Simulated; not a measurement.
# B2SbN: Seebeck coefficient and carrier response

Method: DFT LDA, scalar-relativistic, plane waves, PAW. Settings: 420 eV plane-wave cutoff, Γ-centred 15×15×6 mesh, Fermi-Dirac smearing of 0.15 eV. No spin polarisation.

Equilibrium structure at this level:
```xyz
4
Lattice="3.3007 0.0000 0.0000 -1.6504 2.8585 0.0000 0.0000 0.0000 6.9643" Properties=species:S:1:pos:R:3 pbc="T T T"
B     0.0000    1.9057    0.0000
B     1.6504    0.9528    3.4821
Sb    0.0000    1.9057    3.4821
N     1.6504    0.9528    0.0000
```

The cell was built by swapping an element in a database structure (itself possibly hypothetical) and relaxing; it need not be the stable form of this composition. In a metal these results depend on the k mesh and the smearing. The crystal is built of layers and no dispersion correction was added, so the binding between them is poorly described, and with it their spacing and whatever depends on it. Spin–orbit coupling is left out, which matters for heavy elements.

Constant relaxation time and rigid bands. The levels are interpolated over the whole zone and filled by a Fermi function at the stated temperature, with the chemical potential set by the electron count. Seebeck coefficients of a few μV/K are small differences and uncertain even in sign.

Question: Give the Drude plasma energies, the density of states at the chemical potential and σ/τ at 300 K.

Answer:
- Plasma energy xx, yy, zz: 1.79, 1.79, 0.90 eV
- Density of states (thermally broadened): 0.21 states/eV/cell
- Conductivity over τ, xx, yy, zz: 0.7, 0.7, 0.2 ×10²⁰ (Ω·m·s)⁻¹

Question: And the Seebeck coefficient (μV/K)?

Answer:
```csv
T (K),Sxx,Syy,Szz
300,-3.1,-3.1,16.6
600,2.6,2.6,37.6
900,11.7,11.7,69.1
```

Cost: 4 timed runs behind this (inputs of 2 to 12 atoms) took 0.66 s to 4 min of wall time each, on 1 to 8 threads (processor not recorded). The program was a development build.
